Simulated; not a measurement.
ZrS2 (fluorite) at its r2SCAN geometry, run in a plane-wave code at 2 levels of theory. Values at 0 K without nuclear motion; spin polarisation is off, and the phase may be a hypothetical one.

The r2SCAN input:
```yaml
crystal:
  lattice:
    - [0.0, 3.1283643814, 3.1283643814]
    - [3.1283643814, 0.0, 3.1283643814]
    - [3.1283643814, 3.1283643814, 0.0]
  atoms:
    - { symbol: Zr, position: [0.0, 0.0, 0.0] }
    - { symbol: S, position: [0.25, 0.25, 0.25] }
    - { symbol: S, position: [0.75, 0.75, 0.75] }
kpoints:
  mp_grid: { grid: [8, 8, 8] }
  band_path:
    path:
      - [0.0, 0.0, 0.0]
      - [0.5, 0.0, 0.5]
      - [0.625, 0.25, 0.625]
      - [0.375, 0.375, 0.75]
      - [0.5, 0.5, 0.5]
      - [0.5, 0.25, 0.75]
      - [0.5, 0.05, 0.55]
      - [0.525, 0.05, 0.525]
    npoints: 1
hamiltonian:
  xc: r2scan
scf:
  occupations: { method: fermi_dirac, width: 0.02 }
  n_extra_bands: 4
output:
  forces: true
  stress: true
  eigenvalues: true
```

Main results, then, where recorded, the levels near the gap in eV from the Fermi energy (columns number the bands from 0), one row a point of the path (Γ, X, U, K, L, W, W–X (0.80), X–U (0.20)):
```
Crystal: 3 atoms, lattice volume = 61.233 Å³
Symmetry: 48 space group operations
Space group: Fm-3m (ITA 225)
```
```
Basis set: ecut = 500 eV, 1471 PW (Γ)
Bands: 16, of which v1, the nominal top of the filled ones, is band 12 counted from 1 (11 counted from 0)
k-points: 29 of 512
Free energy (F): -6011.168288 eV
Internal energy: -6011.168228 eV  (E = F + TS)
E sigma→0 (E₀):  -6011.168258 eV
Entropy (-TS):   -0.000060 eV (-0.020 meV/atom)
Fermi energy:    10.024355 eV
--- Stress (GPa, compression-positive) ---
       -0.013212       0.000000       0.000000
        0.000000      -0.013212       0.000000
        0.000000       0.000000      -0.013212
  P = ⅓ Tr σ = -0.0132 GPa (-0.132 kbar)
```
```tsv
band_7	band_8	band_9	band_10	band_11	band_12	band_13	band_14
-5.750	-5.750	-1.180	-1.180	-1.180	0.062	0.062	4.727
-4.905	-4.905	-2.388	-2.388	-0.070	0.149	1.210	2.266
-5.112	-4.662	-3.094	-2.285	-0.601	0.686	1.258	2.365
-5.112	-4.662	-3.094	-2.285	-0.601	0.686	1.258	2.365
-4.852	-3.836	-3.375	-3.106	-3.106	0.538	0.538	2.127
-5.923	-3.701	-3.701	-2.294	-0.355	0.949	1.245	2.416
-4.975	-4.849	-2.454	-2.380	-0.098	0.225	1.213	2.267
-4.922	-4.896	-2.420	-2.384	-0.085	0.188	1.212	2.267
```

r2SCAN gives an indirect gap of 0.13 eV, from X to Γ; the least direct gap is 0.22 eV at X.

**Question.** Another run on the same cell gave
```
Basis set: ecut = 420 eV, 1243 PW (Γ)
Bands: 16, of which v1, the nominal top of the filled ones, is band 12 counted from 1 (11 counted from 0)
k-points: 16 of 216
hybrid outer 1: dexx = +1.538e-2 eV, tail = 1.29e-5 eV
hybrid outer 2: dexx = +6.066e-7 eV, tail = 7.48e-9 eV, Δε = 5.45e-4 eV
Free energy (F): -5995.424278 eV
Fermi energy:    10.026949 eV
--- Stress (GPa, compression-positive) ---
       -1.365213       0.000000       0.000000
        0.000000      -1.365213       0.000000
        0.000000       0.000000      -1.365213
  P = ⅓ Tr σ = -1.3652 GPa (-13.652 kbar)
```
```tsv
band_7	band_8	band_9	band_10	band_11	band_12	band_13	band_14
-6.391	-6.391	-1.496	-1.496	-1.496	0.290	0.290	5.190
-5.503	-5.503	-2.790	-2.790	-0.296	0.345	1.621	2.522
-5.731	-5.235	-3.550	-2.697	-0.853	0.949	1.649	2.642
-5.731	-5.235	-3.550	-2.697	-0.853	0.949	1.649	2.642
-5.430	-4.421	-3.834	-3.578	-3.578	0.834	0.834	2.411
-6.563	-4.218	-4.218	-2.688	-0.594	1.295	1.578	2.694
-5.577	-5.443	-2.863	-2.781	-0.325	0.428	1.623	2.522
-5.521	-5.493	-2.825	-2.787	-0.312	0.387	1.622	2.522
```
Which level of theory and mesh gave it?

**Answer.** It is HSE06, judged by the exchange loop and the size of the gap (a near hybrid could fit too), on 6×6×6; the blocks that differ from the first input, but for the band path:
```yaml
kpoints:
  mp_grid: { grid: [6, 6, 6] }
hamiltonian:
  xc: hse06
```
The HSE06 gap is indirect, 0.59 eV (X to Γ), below the direct gap of 0.64 eV at X. At this geometry HSE06 finds -1.4 GPa, compression counted positive: its own equilibrium volume is smaller. (The program warns that its thresholds are loose for a hybrid's stress.)

Small level splittings and stresses of the hybrids carry the error of their coarser meshes.

Totals of different functionals can't be compared.

Run times: 5 timed runs behind this (inputs of 3 atoms) took 6.1 s to 5.1 min of wall time each (median 15 s), on 2 threads of AMD EPYC (Zen 3). Of these: r2SCAN single point, 12 s; r2SCAN relaxation, 21 s; HSE06 single point, 5.1 min. Launch command: `dft run input.yaml --threads 2 --pin off --max-ram 2211MiB --backend cpu --events-out ev --progress --plain --runs-dir out`. Each time covers all that its run computed. The hosts were shared with other jobs. The program was a development build.
